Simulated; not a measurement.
## Polymorphs of Zn2Cl

These are results of DFT PBE, scalar-relativistic, plane waves, PAW, not measurements. Settings: cutoff 420 eV, Γ-centred meshes spaced at most about 0.3 Å⁻¹, and about 0.25 Å⁻¹ or finer for metals (2π included), Gaussian smearing. No spin polarisation.

The zero of energy is the elements' standard structures at the same level (Cl₂ as a molecule); no fitted shifts are applied.

Temperature and zero-point effects are left out. Only the structures computed here compete, so a lower one can exist. The k mesh leaves some 4 meV/atom of noise in the energy of each metallic cell. In R3m, P-3m1, P4/mmm an odd number of electrons in the primitive cell allows no gap without spin; a larger cell or a magnetic state could open one.

Invented guesses were relaxed alike, and ends that match in structure were merged. ΔE counts from the first row. Coordination counts Cl atoms around Zn (those within 1.25 times the shortest such distance or 1.15 times the sum of covalent radii; a plus sign parts nearer from farther groups; the shortest distance is added where it is long for a bond; a slash parts the counts of unlike sites). The ends were matched against large subsets of the Crystallography Open Database and the Materials Project, so a missing match doesn't prove that a structure is unreported.

| # | reached from | type and space group | atoms | Å³/atom | coordination | ΔE (meV/atom) | gap on mesh (eV) | in databases |
| --- | --- | --- | --- | --- | --- | --- | --- | --- |
| 1 | a relaxed cell, shaken at random and relaxed again | P222_1 (No. 17) | 6 | 21.0 | Zn 2/4+2 from 3.3 Å | 0 | 0.00 | no match |
| 2 | random cell | R3m (No. 160) | 3 | 21.6 | Zn 1/3 from 2.8 Å | 22 | 0.00 | no match |
| 3 | PrSi2 type (I4_1/amd) | I4_1/amd (No. 141) | 6 | 26.2 | Zn 2 from 2.7 Å | 52 | 0.00 | no match |
| 4 | YCd2 type (P-3m1) | P-3m1 (No. 164) | 3 | 20.1 | Zn 3 from 2.8 Å | 72 | 0.00 | no match |
| 5 | MgIn2 type (Cmcm) | Cmcm (No. 63) | 6 | 21.2 | Zn 2 from 2.7 Å | 82 | 0.00 | no match |
| 6 | random cell | I4_1/amd (No. 141) | 6 | 21.9 | Zn 2 from 2.8 Å | 155 | 0.00 | no match |
| 7 | random cell | P4/mmm (No. 123) | 3 | 22.2 | Zn 2/8 from 3.6 Å | 158 | 0.00 | no match |

The lowest: Space group P222_1 (No. 17), orthorhombic, a = 5.270 Å, b = 6.460 Å, c = 3.705 Å. Zn on its first site has 2 Cl at 2.45 Å and 4 Zn at 2.60–2.67 Å; Zn on its second site has 4 Zn at 2.58–2.67 Å; Cl is surrounded by 2 Zn at 2.45 Å. Its energy over the elements is −0.35 eV/atom. It lies below the elements, which doesn't yet make it stable against other compounds or structures. An observed structure of this formula, if there is one, may be missing.

```cif
data_structure
_symmetry_space_group_name_H-M 'P222_1'
_symmetry_Int_Tables_number 17
_cell_length_a 5.2696
_cell_length_b 6.4600
_cell_length_c 3.7047
_cell_angle_alpha 90.000
_cell_angle_beta 90.000
_cell_angle_gamma 90.000
_cell_volume 126.11
loop_
_atom_site_label
_atom_site_type_symbol
_atom_site_symmetry_multiplicity
_atom_site_Wyckoff_symbol
_atom_site_fract_x
_atom_site_fract_y
_atom_site_fract_z
_atom_site_occupancy
Zn1 Zn 2 a 0.67268 0.00000 0.00000 1
Zn2 Zn 2 d 0.50000 0.36148 0.25000 1
Cl1 Cl 2 c 0.00000 0.22744 0.75000 1
```

The second: Space group R3m (No. 160), trigonal, a = 3.673 Å, c = 16.606 Å. Around Zn on its first site lie 3 Zn at 2.55 Å and 3 Cl at 2.76 Å; Zn on its second site has 1 Cl at 2.36 Å and 3 Zn at 2.55 Å; Cl is surrounded by 1 Zn at 2.36 Å and 3 Zn at 2.76 Å. Counting Cl atoms around Zn, the first has Zn 2/4+2 from 3.3 Å and the second has Zn 1/3 from 2.8 Å. Cells relaxed within their symmetry can be saddle points.

```
Zn Cl
1.0
     1.83675    1.06045    5.53518
    -1.83675    1.06045    5.53518
     0.00000   -2.12089    5.53518
Zn Cl
2 1
Direct
  0.25102 0.25102 0.25102
  0.66944 0.66944 0.66944
  0.81163 0.81163 0.81163
```

Some candidate types were left out of the draw beforehand, so a known form may be missing.
